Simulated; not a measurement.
# CuTe, blende type, relaxed

Wanted: the geometry at rest of CuTe, blende type (a known structure type filled with other elements, at an estimated volume), relaxing cell and atoms at 20 GPa, and its electronic structure there.

Program: an electronic-structure code. Level of theory: DFT, PBE, with U_eff = 2.1 eV on Cu d, collinear spin, plane waves, PAW. These are calculated values, not measurements.

**1. Geometry**

Symmetry: F-43m, No. 216, cubic system. Conventional cell: a = 6.077 Å, b = 6.077 Å, c = 6.077 Å, α = 90.00°, β = 90.00°, γ = 90.00°. Around Cu (site symmetry -43m) lie 4 Te at 2.63 Å. Around Te (site symmetry -43m) lie 4 Cu at 2.63 Å.

As a file:

```
Cu Te
1.0
     3.03836    3.03836    0.00000
    -3.03836    3.03836    0.00000
     0.00000    0.00000    6.07671
Cu Te
2 2
Direct
  0.00000 0.00000 0.00000
  0.50000 0.50000 0.50000
  0.50000 0.00000 0.25000
  0.00000 0.50000 0.75000
```

The first density is read from a saved solution for the starting cell.

**2. The relaxation**

The input, input.yaml:

```yaml
crystal:
  lattice:
    - [3.03835579, 3.03835579, 0.0]
    - [-3.03835579, 3.03835579, 0.0]
    - [0.0, 0.0, 6.07671158]
  atoms:
    - { symbol: Cu, position: [0.0, 0.0, 0.0], spin: 1.0 }
    - { symbol: Cu, position: [0.5, 0.5, 0.5], spin: 1.0 }
    - { symbol: Te, position: [0.5, 0.0, 0.25] }
    - { symbol: Te, position: [0.0, 0.5, 0.75] }
kpoints:
  mp_grid: { grid: [6, 6, 4], shift: [0, 0, 0] }
magnetization:
  spin_polarized: true
scf:
  occupations: { method: gaussian, width: 0.0464 }
  lower_state_search: "off"
hamiltonian:
  pseudopotentials: { kind: paw }
  xc: pbe
  hubbard:
    projectors: all-electron-ortho-atomic
    sites: [{ species: Cu, l: d, u_eff: 2.1 }]
basis:
  ecutwfc: 420
  fft_grid_basis: typed
relax:
  max_steps: 40
  cell: { p_target: 20.0 }
output:
  forces: true
  stress: true
  eigenvalues: true
  bader: true
  populations: true
  elf: true
  write_potential: true
  volumetric_format: npy
  dos:
    e_range: [-12, 8]
    de: 0.05
    projected: { site_lists: { Cu: [Cu], Te: [Te] } }
checkpoint:
  read: saved_state
```

Run with:

```
dft run input.yaml --threads 2 --pin off --max-ram 4096MiB --backend cpu --events-out ev --progress --plain --runs-dir out
```

Standard output:

```text
Warning: checkpoint.read: basis.xc_grid differs: saved 1, current 2 (points along each axis for each point of the dense box; where the key is left out runs that use forces, runs that use the stress, dielectric runs by a finite field, finite-displacement phonons, runs of phonons.displacement_patterns under a GGA or a meta-GGA, phonons by method: dfpt, dielectric runs by the response, runs on support functions, runs on PAW files under a meta-GGA or a hybrid on one, runs at kind: all_electron or under a hybrid on a GGA, runs under a text's formulas of a gradient, and runs on PAW files that evaluate rPW86 or Becke's exchange or LYP's correlation can take a finer level, which can go by the root key accuracy; a number is taken as typed: the saved number, typed, holds this deck to the state's level, where the deck is accepted there); the SCF iterates at this deck's level from the saved density; a trajectory continued from that state goes on on another energy surface; basis.xc_grid: 1, typed and accepted, keeps it on the saved one
Warning: RAYON_NUM_THREADS=2 ignored (pool sized by the plan → 2); use --threads N
Cu: projections on atomic orbitals take those of the free atom [Ne] 3s2 3p6 3d10 4s1, of charge +0.00 (hamiltonian.pseudopotentials.projection_atoms); the dataset's partial waves leave at most 2.0e-6 of an orbital's norm unspanned inside its sphere
Te: projections on atomic orbitals take those of the free atom [Kr] 4d10 5s2 5p4, of charge +0.00 (hamiltonian.pseudopotentials.projection_atoms); the dataset's partial waves leave at most 7.8e-6 of an orbital's norm unspanned inside its sphere
Engine: dft, x86_64-unknown-linux-gnu
Pseudopotentials: kind: paw
Pseudopotential: Cu, paw, valence charge 19, recommended cutoff 420 eV (normal), Cu.paw
Pseudopotential: Te, paw, valence charge 16, recommended cutoff 420 eV (normal), Te.paw
Functional definition: PBE
  parameter kappa = 0.804
  parameter beta = 0.06672455060314922
  exchange = pbe_x(kappa = kappa, mu = beta*pi^2/3)
  correlation = pbe_c(beta = beta)
Crystal: 4 atoms, lattice volume = 112.196 Å³
Basis set: ecut = 420 eV, 2173 PW (Γ), exchange–correlation on 60×60×90 points (8 copies of the dense FFT grid, shifted against one another)
Bands: 44, of which v1, the nominal top of the filled ones, is band 35 counted from 1 (34 counted from 0)
Symmetry: 16 space group operations
Space group: F-43m (ITA 216), of the structure as read, at distance tolerance 4.8e-5 Å
Magnetic group: BNS 216.74 (UNI 1576), of the structure as read, at distance tolerance 4.8e-5 Å
k-points: 30 of 144 (time reversal used)
Non-local potential: Cu, projectors of the file, l = 0: 3, l = 1: 2, l = 2: 3, l = 3: 1
Non-local potential: Te, projectors of the file, l = 0: 2, l = 1: 2, l = 2: 2, l = 3: 2
PAW form: soft (Blöchl's): semilocal exchange-correlation on the pseudo side does not see the compensation charge
PAW one-centre angular grid: Cu, 590 points (default); XC on 64 Gauss nodes
PAW one-centre angular grid: Te, 590 points (default); XC on 64 Gauss nodes
Initial density: read from a saved state, or passed on in memory by an earlier SCF of this step, an earlier step, the calling program or the single point that the run made first
Starting moments: Σ|m| = 2 μB on 2 of 4 sites; this step starts from the density that it was given
Initial wavefunctions: pseudopotential atomic-orbital guess
Functional: x = pbe(κ = 0.804, μ = 0.2195149727645171), c = pbe(β = 0.06672455060314922)
iter 1 solved again at ethr=7.09e-6 eV; its pass at ethr=3.10e-3 eV (dr2=4.96e-3 eV) is discarded
SCF iter   1: F=—  HF=-27209.405539 eV  |F-HF|=—  |Δ(HF+E_count)|=         —  Δρ=5.52e-3 (↑5.52e-3 ↓4.11e-3)  dr2=3.83e-3  dr2_m=2.28e-2  M=-0.004 μB ∫|m|=0.027 μB  β_m=0.30  ethr=7.09e-6  ⟨swp⟩=3.0  Hψ=16014  notcnv=0
preconditioner: auto → Kerker (q_TF=auto, 2.522 Å⁻¹)  [metal: Δε(μ)=0.010 eV  Ē_g=9.194 eV  σ=0.046 eV  W_gap=0.12  n_scr=28 (ndim 8)  ℏωp=20.4 eV  f_vac=0.140  D(μ)=5.11/eV (n_scr^D=36)]
spin=Collinear: Kerker preconditioning applied to the charge; magnetization (m = ρ↑ − ρ↓) channel mixes plain (no charge-response kernel on spin).
SCF iter   2: F=—  HF=-27209.501227 eV  |F-HF|=—  |Δ(HF+E_count)|=   9.57e-2  Δρ=3.90e-3 (↑3.90e-3 ↓2.79e-3)  dr2=8.01e-4  dr2_m=1.12e-2  M=-0.007 μB ∫|m|=0.019 μB  β_m=0.30  ethr=5.47e-6  ⟨swp⟩=2.3  Hψ=4229  notcnv=0
SCF iter   3: F=—  HF=-27209.568672 eV  |F-HF|=—  |Δ(HF+E_count)|=   6.74e-2  Δρ=2.67e-3 (↑2.67e-3 ↓2.01e-3)  dr2=3.55e-4  dr2_m=5.52e-3  M=-0.006 μB ∫|m|=0.013 μB  β_m=0.30  ethr=1.14e-6  ⟨swp⟩=2.4  Hψ=5102  notcnv=0
SCF iter   4: F=—  HF=-27209.617521 eV  |F-HF|=—  |Δ(HF+E_count)|=   4.88e-2  Δρ=1.73e-3 (↑1.73e-3 ↓1.53e-3)  dr2=8.09e-5  dr2_m=2.72e-3  M=-0.003 μB ∫|m|=0.008 μB  β_m=0.30  ethr=5.07e-7  ⟨swp⟩=2.5  Hψ=5174  notcnv=0
SCF iter   5: F=—  HF=-27209.650584 eV  |F-HF|=—  |Δ(HF+E_count)|=   3.31e-2  Δρ=1.19e-3 (↑1.10e-3 ↓1.19e-3)  dr2=2.67e-5  dr2_m=1.34e-3  M=-0.001 μB ∫|m|=0.005 μB  β_m=0.30  ethr=1.16e-7  ⟨swp⟩=2.3  Hψ=5307  notcnv=0
SCF iter   6: F=—  HF=-27209.670426 eV  |F-HF|=—  |Δ(HF+E_count)|=   1.98e-2  Δρ=8.04e-4 (↑8.00e-4 ↓8.04e-4)  dr2=7.48e-6  dr2_m=6.59e-4  M=-0.001 μB ∫|m|=0.004 μB  β_m=0.30  ethr=3.82e-8  ⟨swp⟩=2.5  Hψ=5098  notcnv=0
SCF iter   7: F=—  HF=-27209.681169 eV  |F-HF|=—  |Δ(HF+E_count)|=   1.07e-2  Δρ=5.77e-4 (↑5.77e-4 ↓5.49e-4)  dr2=3.20e-6  dr2_m=3.25e-4  M=-0.001 μB ∫|m|=0.003 μB  β_m=0.30  ethr=1.07e-8  ⟨swp⟩=2.8  Hψ=5340  notcnv=0
Mixer restart at iter 7: flushing history
spin-set hold released at iteration 7 (site moments contracting): the magnetisation degrees of freedom join the quasi-Newton model from the next iteration; the mixer history was flushed
SCF iter   8: F=—  HF=-27209.686737 eV  |F-HF|=—  |Δ(HF+E_count)|=   5.57e-3  Δρ=4.05e-4 (↑4.05e-4 ↓3.86e-4)  dr2=2.42e-6  dr2_m=1.61e-4  M=-0.001 μB ∫|m|=0.002 μB  β_m=0.65  ethr=4.58e-9  ⟨swp⟩=2.5  Hψ=5263  notcnv=0  defer=1
SCF iter   9: F=—  HF=-27209.692477 eV  |F-HF|=—  |Δ(HF+E_count)|=   5.74e-3  Δρ=1.50e-5 (↑1.49e-5 ↓1.50e-5)  dr2=7.36e-7  dr2_m=4.39e-8  M=-0.000 μB ∫|m|=0.000 μB  β_m=0.72  ethr=3.46e-9  ⟨swp⟩=3.0  Hψ=6276  notcnv=0  defer=1
SCF iter  10: F=—  HF=-27209.692482 eV  |F-HF|=—  |Δ(HF+E_count)|=   4.95e-6  Δρ=2.59e-5 (↑2.59e-5 ↓2.51e-5)  dr2=2.04e-6  dr2_m=7.94e-9  M=-0.000 μB ∫|m|=0.000 μB  β_m=0.58  ethr=1.05e-9  ⟨swp⟩=2.0  Hψ=4744  notcnv=0  defer=1  recentre
SCF iter  11: F=—  HF=-27209.692482 eV  |F-HF|=—  |Δ(HF+E_count)|=   3.89e-8  Δρ=7.89e-6 (↑7.67e-6 ↓7.89e-6)  dr2=2.66e-7  dr2_m=5.36e-9  M=-0.000 μB ∫|m|=0.000 μB  β_m=0.79  ethr=1.05e-9  ⟨swp⟩=2.0  Hψ=4738  notcnv=0  defer=1
iter 12 did not close the SCF: its close was put off for a magnetic moment that had not settled (scf_convergence_deferred on its scf_iter line)
SCF iter  12: F=-27209.692483 eV  HF=-27209.692483 eV  |F-HF|=1.04e-7  |Δ(HF+E_count)|=   1.17e-6  Δρ=3.32e-6 (↑2.89e-6 ↓3.32e-6)  dr2=6.00e-8  dr2_m=4.79e-10  M=-0.000 μB ∫|m|=0.000 μB  β_m=0.90  ethr=1.43e-10  ⟨swp⟩=9.3  Hψ=15931  notcnv=0
SCF iter  13: F=-27209.692483 eV  HF=-27209.692483 eV  |F-HF|=3.06e-9  |Δ(HF+E_count)|=   1.33e-7  Δρ=1.25e-6 (↑8.97e-7 ↓1.25e-6)  dr2=4.70e-9  dr2_m=6.44e-11  M=-0.000 μB ∫|m|=0.000 μB  ethr=8.57e-11  ⟨swp⟩=9.5  Hψ=14385  notcnv=0
the search or the solves at the SCF's close seem to have found levels that the self-consistency loop had missed (the run counts 2). By its estimate they hold under 1e-12 electrons; where the run keeps them, the occupations were computed again with them
WARN: the starting moments were not kept: the SCF closed with an absolute magnetisation of 1.3e-5 μB, where they sum to 2 μB in size (2 sites). That is at most 0.1 of that sum. Measured as dr2_m measures the in/out step, that magnetisation stands 3.2e-11 eV from none, at or under the dr2_threshold of 1.0e-7 eV: it is no larger than a step whose dr2_m would equal this threshold. The system may hold no moment; this SCF shows only that its start led to no more than that. This SCF took its magnetisation from a saved state (the deck's checkpoint.read, a session's seed or a resume), or from the single point or search that the run made first, and not from the starting moments. Where the run's atoms have moved since that state, how it is taken is a key of its own (checkpoint.density_extrapolation: follow_atoms, where typed, takes the whole of its magnetisation to them with its atoms, but for some exceptions; the density_extrapolation keyword of a session's seed is the same key). To be rid of a resumed run's state, run its deck in a fresh run directory. To be rid of the state of a single point that the run made first, give starting moments in the input or, where a deck that gives them still makes one, type scf.lower_state_search: off. To try another start, run it without that state.
SCF 1 converged in 13 iterations: F = -27209.692483 eV  dr2 = 4.70e-9
relax step   1: F+E_penalty+E_count = -27209.69248317 eV  Δ(F+E_penalty+E_count) = +0.000e0 eV  max|allowed force component| = 1.778e-17 eV/Å  Δτ_max = 0.0000 Å  P = -3.935 GPa  Ω = 112.196 Å³  (13 SCF iters, dr2 threshold 1.00e-7 eV, accepted)
Crystal: 4 atoms, lattice volume = 96.682 Å³
Basis set: ecut = 420 eV, 1891 PW (Γ), exchange–correlation on 60×60×90 points (8 copies of the dense FFT grid, shifted against one another)
Initial density: handed on by an earlier stage of this run
Initial wavefunctions: those handed on with the density
iter 1 solved again at ethr=7.09e-4 eV; its pass at ethr=3.10e-3 eV (dr2=4.97e-1 eV) is discarded
SCF iter   1: F=—  HF=-27209.830009 eV  |F-HF|=—  |Δ(HF+E_count)|=         —  Δρ=1.88e-2 (↑1.88e-2 ↓9.58e-3)  dr2=5.00e-1  dr2_m=3.22e-2  M=0.035 μB ∫|m|=0.035 μB  β_m=0.30  ethr=7.09e-4  ⟨swp⟩=1.2  Hψ=13831  notcnv=0
preconditioner: auto → Kerker (q_TF=auto, 2.585 Å⁻¹)  [metal: Δε(μ)=0.030 eV  Ē_g=9.828 eV  σ=0.046 eV  W_gap=0.35  n_scr=28 (ndim 8)  ℏωp=22.0 eV  f_vac=0.081  D(μ)=4.63/eV (n_scr^D=36)]
spin=Collinear: Kerker preconditioning applied to the charge; magnetization (m = ρ↑ − ρ↓) channel mixes plain (no charge-response kernel on spin).
SCF iter   2: F=—  HF=-27209.764962 eV  |F-HF|=—  |Δ(HF+E_count)|=   6.50e-2  Δρ=5.40e-3 (↑5.40e-3 ↓3.96e-3)  dr2=8.72e-3  dr2_m=1.66e-2  M=0.026 μB ∫|m|=0.026 μB  β_m=0.31  ethr=7.09e-4  ⟨swp⟩=2.0  Hψ=3978  notcnv=0
SCF iter   3: F=—  HF=-27209.760181 eV  |F-HF|=—  |Δ(HF+E_count)|=   4.78e-3  Δρ=4.93e-3 (↑4.93e-3 ↓1.78e-3)  dr2=1.55e-2  dr2_m=8.23e-3  M=0.021 μB ∫|m|=0.021 μB  β_m=0.48  ethr=1.25e-5  ⟨swp⟩=2.0  Hψ=4574  notcnv=0  defer=167
SCF iter   4: F=—  HF=-27209.759620 eV  |F-HF|=—  |Δ(HF+E_count)|=   5.62e-4  Δρ=9.87e-4 (↑7.12e-4 ↓9.87e-4)  dr2=1.19e-3  dr2_m=1.19e-4  M=0.009 μB ∫|m|=0.009 μB  β_m=0.74  ethr=1.25e-5  ⟨swp⟩=2.0  Hψ=3689  notcnv=0  defer=167
SCF iter   5: F=—  HF=-27209.761146 eV  |F-HF|=—  |Δ(HF+E_count)|=   1.53e-3  Δρ=6.13e-4 (↑4.51e-4 ↓6.13e-4)  dr2=8.53e-4  dr2_m=9.85e-6  M=0.004 μB ∫|m|=0.004 μB  β_m=0.80  ethr=1.69e-6  ⟨swp⟩=2.1  Hψ=4554  notcnv=0  defer=167
SCF iter   6: F=—  HF=-27209.761027 eV  |F-HF|=—  |Δ(HF+E_count)|=   1.19e-4  Δρ=1.04e-4 (↑1.04e-4 ↓8.87e-5)  dr2=4.44e-5  dr2_m=5.20e-7  M=0.002 μB ∫|m|=0.002 μB  β_m=0.90  ethr=1.22e-6  ⟨swp⟩=2.0  Hψ=3137  notcnv=0  defer=167
SCF iter   7: F=—  HF=-27209.761051 eV  |F-HF|=—  |Δ(HF+E_count)|=   2.48e-5  Δρ=3.34e-5 (↑3.18e-5 ↓3.34e-5)  dr2=8.07e-6  dr2_m=2.39e-8  M=0.001 μB ∫|m|=0.001 μB  β_m=0.95  ethr=6.35e-8  ⟨swp⟩=2.0  Hψ=3482  notcnv=0  defer=167
SCF iter   8: F=—  HF=-27209.761058 eV  |F-HF|=—  |Δ(HF+E_count)|=   6.34e-6  Δρ=1.13e-5 (↑1.13e-5 ↓1.05e-5)  dr2=4.72e-7  dr2_m=1.83e-9  M=-0.000 μB ∫|m|=0.000 μB  β_m=0.97  ethr=1.15e-8  ⟨swp⟩=2.0  Hψ=3498  notcnv=0  defer=167
iter 9 did not close the SCF: its close was put off for a magnetic moment that had not settled (scf_convergence_deferred on its scf_iter line)
SCF iter   9: F=-27209.761058 eV  HF=-27209.761058 eV  |F-HF|=2.93e-8  |Δ(HF+E_count)|=   2.76e-7  Δρ=3.19e-6 (↑2.86e-6 ↓3.19e-6)  dr2=3.38e-8  dr2_m=4.98e-10  M=-0.000 μB ∫|m|=0.000 μB  β_m=0.98  ethr=5.71e-10  ⟨swp⟩=13.4  Hψ=18396  notcnv=0
iter 10 did not close the SCF: its close was put off until two iterations running show no level that it waits for move by more than its bar (scf_convergence_deferred on its scf_iter line)
SCF iter  10: F=-27209.761058 eV  HF=-27209.761058 eV  |F-HF|=2.89e-9  |Δ(HF+E_count)|=   3.71e-8  Δρ=1.07e-6 (↑7.32e-7 ↓1.07e-6)  dr2=3.61e-9  dr2_m=1.06e-10  M=-0.000 μB ∫|m|=0.000 μB  β_m=0.99  ethr=4.82e-11  ⟨swp⟩=5.7  Hψ=14249  notcnv=0
SCF iter  11: F=-27209.761058 eV  HF=-27209.761058 eV  |F-HF|=2.04e-10  |Δ(HF+E_count)|=   3.85e-9  Δρ=2.81e-7 (↑2.81e-7 ↓2.46e-7)  dr2=4.28e-10  dr2_m=1.39e-11  M=-0.000 μB ∫|m|=0.000 μB  ethr=5.16e-12  ⟨swp⟩=5.1  Hψ=12969  notcnv=0
the starting moments were not kept: the SCF closed with an absolute magnetisation of 7.4e-6 μB, where they sum to 2 μB in size (2 sites). That is at most 0.1 of that sum. Measured as dr2_m measures the in/out step, that magnetisation stands 8.1e-12 eV from none, at or under the dr2_threshold of 4.0e-7 eV: it is no larger than a step whose dr2_m would equal this threshold.
SCF 2 converged in 11 iterations: F = -27209.761058 eV  dr2 = 4.28e-10
relax step   2: F+E_penalty+E_count = -27209.76105807 eV  Δ(F+E_penalty+E_count) = -6.857e-2 eV  max|allowed force component| = 3.123e-17 eV/Å  Δτ_max = 0.0000 Å  P = +3.786 GPa  Ω = 96.682 Å³  energy of the carried Pulay correction = +4.029e-3 eV  (11 SCF iters, dr2 threshold 4.00e-7 eV, accepted)
Crystal: 4 atoms, lattice volume = 83.218 Å³
Basis set: ecut = 420 eV, 1659 PW (Γ), exchange–correlation on 60×60×90 points (8 copies of the dense FFT grid, shifted against one another)
iter 1 solved again at ethr=7.80e-4 eV; its pass at ethr=3.10e-3 eV (dr2=5.46e-1 eV) is discarded
SCF iter   1: F=—  HF=-27208.961981 eV  |F-HF|=—  |Δ(HF+E_count)|=         —  Δρ=2.10e-2 (↑2.10e-2 ↓1.08e-2)  dr2=5.50e-1  dr2_m=3.32e-2  M=0.032 μB ∫|m|=0.032 μB  β_m=0.30  ethr=7.80e-4  ⟨swp⟩=1.2  Hψ=14034  notcnv=0
```

[end of part 1 of 2]

Cost: the run behind this (4 atoms in its input) took 1.7 min on 2 threads (processor not recorded). The program was a development build.
